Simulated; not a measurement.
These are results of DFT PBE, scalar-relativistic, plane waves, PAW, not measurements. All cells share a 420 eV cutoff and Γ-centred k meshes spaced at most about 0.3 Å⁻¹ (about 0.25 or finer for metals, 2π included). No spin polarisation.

Temperature and zero-point effects are left out.

Question: Which of these relaxed structures of Zn₄Te₃O is the lowest in energy?
A.

```
CELL_PARAMETERS angstrom
4.15510 0.00000 0.00000
0.00000 8.41505 0.00000
0.00000 0.00000 5.55397
ATOMIC_POSITIONS crystal
Zn 0.00000 0.30436 0.95951
Zn 0.50000 0.00000 0.47599
Zn 0.00000 0.69564 0.95951
Zn 0.50000 0.50000 0.58349
Te 0.50000 0.27245 0.25176
Te 0.00000 0.00000 0.76206
Te 0.50000 0.72755 0.25176
O 0.00000 0.50000 0.75592
```

B.

```
CELL_PARAMETERS angstrom
4.14683 0.00000 0.00000
0.00000 4.14683 0.00000
0.00000 0.00000 11.17069
ATOMIC_POSITIONS crystal
Zn 0.00000 0.50000 0.06380
Zn 0.50000 0.00000 0.93620
Zn 0.50000 0.00000 0.35457
Zn 0.00000 0.50000 0.64543
Te 0.50000 0.50000 0.21034
Te 0.50000 0.50000 0.78966
Te 0.00000 0.00000 0.50000
O 0.00000 0.00000 0.00000
```

C.

```
CELL_PARAMETERS angstrom
6.62441 0.00000 0.00000
0.00000 6.62441 0.00000
0.00000 0.00000 6.62441
ATOMIC_POSITIONS crystal
Zn 0.17347 0.82654 0.82654
Zn 0.17347 0.17347 0.17347
Zn 0.82654 0.17347 0.82654
Zn 0.82654 0.82654 0.17347
Te 0.00000 0.50000 0.00000
Te 0.50000 0.00000 0.00000
Te 0.00000 0.00000 0.50000
O 0.00000 0.00000 0.00000
```

Answer: A. The next of these, B, lies 26 meV/atom higher. Forms: A Pmm2; B P-4m2; C P-43m. Counting O or Te atoms around Zn (for each partner element, those within 1.25 times its shortest distance or 1.15 times the sum of covalent radii, where it is the nearest in units of that sum or under 1.3; a plus sign parts groups by distance over the sum of covalent radii; a slash parts the counts of unlike sites): A has Zn 2+2/4; B has Zn 2+2/4; C has Zn 4. All come from invented guesses. The lowest form computed isn't among them: it has space group Pm (No. 6), 26.0 Å³/atom and lies 42 meV/atom below the best shown.

For metals, differences of a few meV/atom aren't resolved. Spin–orbit coupling, which can matter for Te, is left out. Cells relaxed within their symmetry can be saddle points. Some structure types and database cells were kept out of the candidates from the start, so a known form may be missing.
